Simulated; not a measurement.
# Relaxing TaO₂

These are results of an electronic-structure code, DFT PBE, scalar-relativistic, plane waves, PAW, not measurements. Cutoff 420 eV, Γ-centred k mesh, Gaussian smearing, no spin polarisation in the final step.

The start puts TaO₂ on the sites of a reported ThAs2 cell (P4/nmm, No. 129), with Ta in place of Th, O in place of As, at a guessed volume.

```
Ta O
1.0
     3.24596    0.00000    0.00000
     0.00000    3.24596    0.00000
     0.00000    0.00000    6.81207
Ta O
2 4
Direct
  0.50000 0.00000 0.28000
  0.00000 0.50000 0.72000
  0.00000 0.00000 0.00000
  0.50000 0.50000 0.00000
  0.50000 0.00000 0.64000
  0.00000 0.50000 0.36000
```

Cell and atoms relax at zero pressure; the relaxation can't lower the symmetry of the start. After a coarse first stage the cell is made exact in the group found at 0.06 Å.

Energies over the elements count from the elements' standard structures at the same level (O₂ as a molecule), with no empirical corrections.

Question: Which crystal results?

Answer: It keeps P4/nmm (No. 129). Conventional cell: a = 3.308 Å, c = 5.466 Å. Around Ta lie 5 O at 2.07–2.12 Å and 4 O at 2.45 Å; around O on Wyckoff site a (2 atoms of the primitive cell) lie 4 Ta at 2.12 Å, 4 O at 2.34 Å and 4 O at 2.65 Å; O on Wyckoff site c (2 atoms of the primitive cell) has 1 Ta at 2.07 Å, 4 Ta at 2.45 Å and 8 O at 2.65–2.69 Å.

```cif
data_structure
_symmetry_space_group_name_H-M 'P4/nmm:1'
_symmetry_Int_Tables_number 129
_cell_length_a 3.3083
_cell_length_b 3.3083
_cell_length_c 5.4661
_cell_angle_alpha 90.000
_cell_angle_beta 90.000
_cell_angle_gamma 90.000
_cell_volume 59.83
loop_
_atom_site_label
_atom_site_type_symbol
_atom_site_symmetry_multiplicity
_atom_site_Wyckoff_symbol
_atom_site_fract_x
_atom_site_fract_y
_atom_site_fract_z
_atom_site_occupancy
Ta1 Ta 2 c 0.50000 0.00000 0.24293 1
O1 O 2 a 0.00000 0.00000 0.00000 1
O2 O 2 c 0.50000 0.00000 0.62203 1
```

Question: What are its volume, energy, density and gap?

Answer: The volume per atom is 9.97 Å³. The density is 11.82 g/cm³ and the energy over the elements is -2.04 eV/atom. The gap on the 12×12×8 mesh is 0 eV (a metal).

The final run used a 12×12×8 mesh on its 6-atom cell and 0.10 eV smearing. The k mesh leaves about 4 meV/atom of noise in metals. Spin–orbit coupling is left out. A structure relaxed within its symmetry needn't be a true minimum.

Cost: 3 runs of about 2.2 core-minutes in all, on Arm Neoverse V2 (shared hosts).